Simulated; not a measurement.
## As started on a S site in wurtzite CdS, 96 atoms, charge −1

All numbers come from an electronic-structure code (PAW, plane waves, no spin–orbit coupling) at the single k point (¼, ¼, ¼) without its symmetry partners. The atoms were relaxed with PBEsol in a fixed cell; other functionals are single points on those atoms unless said otherwise. The valence top and gap of the host come from its small cell on a dense mesh, with the band extrema sought between the mesh points, lined up by the mean potential, PBEsol gap 1.09 eV, HSE06 gap 2.26 eV. The charge correction uses an assumed dielectric constant of 9.0.

Cell: a = 12.371 Å, b = 14.284 Å, c = 13.421 Å, α = 90.00°, β = 90.00°, γ = 90.00°.

Nearest atoms after relaxation, from the placed atom (for vacancies from the middle of the vacant sites): Cd at 2.52 Å, Cd at 2.52 Å, Cd at 2.52 Å, Cd at 2.52 Å.

Chemical potentials μ are those of reference phases of the elements at zero temperature by the same functional (the usual solids, diamond for C, grey Sn, and the molecules H2, N2, O2, F2, Cl2, Br2 and S8).

```
functional  E(defect) − E(host) − Σ nμ + q·E_VBM (eV)  monopole (eV)  alignment (eV)  formation energy at E_F = VBM (eV)  moment (μB)             wall time, shared host
    PBEsol                                       2.88           0.17           -0.03                                3.02  0 (no spin)  11 s on NVIDIA GB300 (relaxation)
     HSE06                                       3.58           0.17           -0.02                                3.73  0 (no spin)            2.6 min on NVIDIA GB300
```

HSE06 one-electron levels near the gap (the ten most localised at most), from the host's valence top, not corrected for the charge's images:

```tsv
level (eV)	spin	filling	atoms sharing it	element of the atom with most weight
-0.27	both	2.00	65.2	spread
-0.20	both	2.00	62.3	spread
0.48	both	2.00	5.4	As
0.52	both	2.00	5.7	As
0.58	both	2.00	5.7	As
```

All elements are taken at their own reference at once; growth conditions shift these energies, within the limits that competing phases set.

One k point and a cell of this size can leave errors of several tenths of an eV in such numbers.
